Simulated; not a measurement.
Structure: Al3GaN4 as one 8-atom ordering (Pm) on the wurtzite lattice, at its r2SCAN minimum. Space group Pm (No. 6), monoclinic; a = 5.038 Å, b = 3.125 Å, c = 5.410 Å, β = 90.0° in the conventional setting, 10.65 Å³ an atom. Around Al lie 4 N at 1.89–1.90 Å; around Al lie 4 N at 1.88–1.90 Å; around Ga lie 4 N at 1.93–1.96 Å; around N lie 3 Al at 1.89–1.90 Å and 1 Ga at 1.94 Å; around N lie 2 Al at 1.88–1.89 Å and 2 Ga at 1.93 Å; around N lie 4 Al at 1.90 Å; around N lie 3 Al at 1.89 Å and 1 Ga at 1.96 Å.

```yaml
crystal:
  lattice:
    - [5.03817, 0.00000, 0.00157]
    - [0.00000, 3.12497, 0.00000]
    - [0.00166, 0.00000, 5.41044]
  atoms:
    - { symbol: Al, position: [0.00305, 0.00000, 0.66837] }
    - { symbol: Al, position: [0.00272, 0.50000, 0.16509] }
    - { symbol: Al, position: [0.50230, 0.50000, 0.83273] }
    - { symbol: Ga, position: [0.50154, 0.00000, 0.33380] }
    - { symbol: N, position: [0.62547, 0.00000, 0.67414] }
    - { symbol: N, position: [0.62746, 0.50000, 0.15932] }
    - { symbol: N, position: [0.12472, 0.50000, 0.83287] }
    - { symbol: N, position: [0.11275, 0.00000, 0.33368] }
```

3 runs of a PAW code on this cell differ in the functional (and in the settings that go with it). Levels are in eV from each run's valence top; v1 is the last filled band, c1 the first empty one.

Run A, mean stress 0.0 GPa (compression positive):
```
point     v4     v3     v2     v1    c1    c2
    Γ  -0.76  -0.09  -0.01   0.00  4.15  6.24
    Z  -1.93  -1.84  -1.56  -1.51  6.36  6.38
    D  -1.92  -1.85  -0.81  -0.65  5.96  6.32
    B  -0.59  -0.58  -0.40  -0.19  6.19  6.52
    A  -1.24  -1.19  -1.17  -0.72  6.59  6.87
    E  -1.56  -1.47  -1.43  -1.19  5.41  5.83
```

Run B, mean stress +5.1 GPa (compression positive):
```
point     v4     v3     v2     v1    c1    c2
    Γ  -0.73  -0.08   0.00   0.00  3.58  5.58
    Z  -1.88  -1.80  -1.54  -1.48  5.77  5.78
    D  -1.92  -1.83  -0.78  -0.63  5.31  5.71
    B  -0.57  -0.55  -0.40  -0.19  5.58  5.88
    A  -1.19  -1.14  -1.12  -0.72  5.97  6.25
    E  -1.51  -1.42  -1.39  -1.16  4.80  5.22
```

Run C, mean stress -0.5 GPa (compression positive):
```
point     v4     v3     v2     v1    c1    c2
    Γ  -0.80  -0.10  -0.01   0.00  4.93  6.92
    Z  -2.05  -1.95  -1.65  -1.63  7.06  7.07
    D  -2.02  -1.97  -0.87  -0.68  6.68  7.02
    B  -0.63  -0.62  -0.42  -0.20  7.05  7.28
    A  -1.32  -1.27  -1.25  -0.76  7.41  7.63
    E  -1.66  -1.57  -1.50  -1.24  6.14  6.52
```

Task: Match the runs to PBE, r2SCAN, HSE06.

Result: A is r2SCAN, B is PBE, C is HSE06. In order of the gap: PBE 3.58, r2SCAN 4.15, HSE06 4.93 eV. The stress vanishes for r2SCAN, which relaxed the cell.

The cell comes from a prototype generator: it can be a known phase or a hypothetical one. Spin polarisation is off.

The program warns that its thresholds are loose for a hybrid's stress.

The meshes of the hybrids are coarse, so their gaps aren't converged to the digits shown.

Wall-clock times with 8 atoms in the input: PBE band structure, 8.6 s; r2SCAN single point, 14 s; r2SCAN relaxation, 23 s; PBE relaxation, 31 s; HSE06 single point, 94 s. They ran on 4 threads of Arm Neoverse V2. Launch command: `dft run input.yaml --threads 4 --pin off --max-ram 6451MiB --backend cpu --events-out ev --progress --plain --runs-dir out`. This isn't a like-for-like benchmark. The hosts were shared, and the program was a development build.
